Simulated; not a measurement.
Theory: DFT PBE, scalar-relativistic, plane waves, PAW. All cells share a 420 eV cutoff and Γ-centred k meshes spaced at most about 0.3 Å⁻¹ (about 0.25 or finer for metals, 2π included). No spin polarisation in the final relaxations.

Temperature and zero-point effects are left out.

Compare these two cells of CdHg2O3, each relaxed at this level.

A. Space group Immm (No. 71), orthorhombic, a = 3.473 Å, b = 4.782 Å, c = 10.465 Å. Cd is surrounded by 6 O at 2.39–2.40 Å; around Hg lie 6 O at 2.39–2.53 Å; O on a site of symmetry mm2 is surrounded by 4 Hg at 2.39–2.53 Å and 2 Cd at 2.40 Å; O on a site of symmetry mmm is surrounded by 2 Cd at 2.39 Å and 4 Hg at 2.46 Å.

B. Space group C2 (No. 5), monoclinic, a = 6.176 Å, b = 3.587 Å, c = 9.336 Å, β = 102.0°. Cd has 6 O at 2.32–2.45 Å; around Hg lie 2 O at 2.02–2.03 Å; around O on a site of symmetry 1 lie 1 Hg at 2.02 Å and 3 Cd at 2.32–2.45 Å; O on a site of symmetry 2 is surrounded by 2 Hg at 2.03 Å.

**Question.** Which would you expect to be lower, and how large is the difference?

**Answer.** B is lower, by 131 meV/atom. A has Cd and Hg ordered on rock salt sites, space group Immm (No. 71), 14.5 Å³/atom and no gap on its mesh; B has space group C2 (No. 5), 16.9 Å³/atom and a gap of 0.87 eV. Counting O atoms around Cd and Hg (those within 1.25 times the shortest such distance or 1.15 times the sum of covalent radii; the shortest distance is added where it is long for a bond), A has Cd 6, Hg 6 from 2.4 Å and B has Cd 6, Hg 2. The lower one is the more open, so pressure narrows the difference. Both come from invented guesses.

Spin–orbit coupling, which can matter for Hg, is left out. Kohn–Sham gaps at this level usually fall short of measured ones. The missing spin–orbit coupling can work the other way here. Cells relaxed within their symmetry can be saddle points.

Run times: of two of the runs behind this (PBE cell relaxation; inputs of 6 atoms), the shorter needed 9.5 min of wall time and the longer 23 min, on one thread of Intel Xeon Platinum 8259CL (Skylake/Cascade Lake). Launch command: `dft run input.yaml --threads 1 --pin off --max-ram 2560MiB --backend cpu --events-out ev --progress --plain --runs-dir out`. The hosts were shared, so the times are rough. The program was a development build.
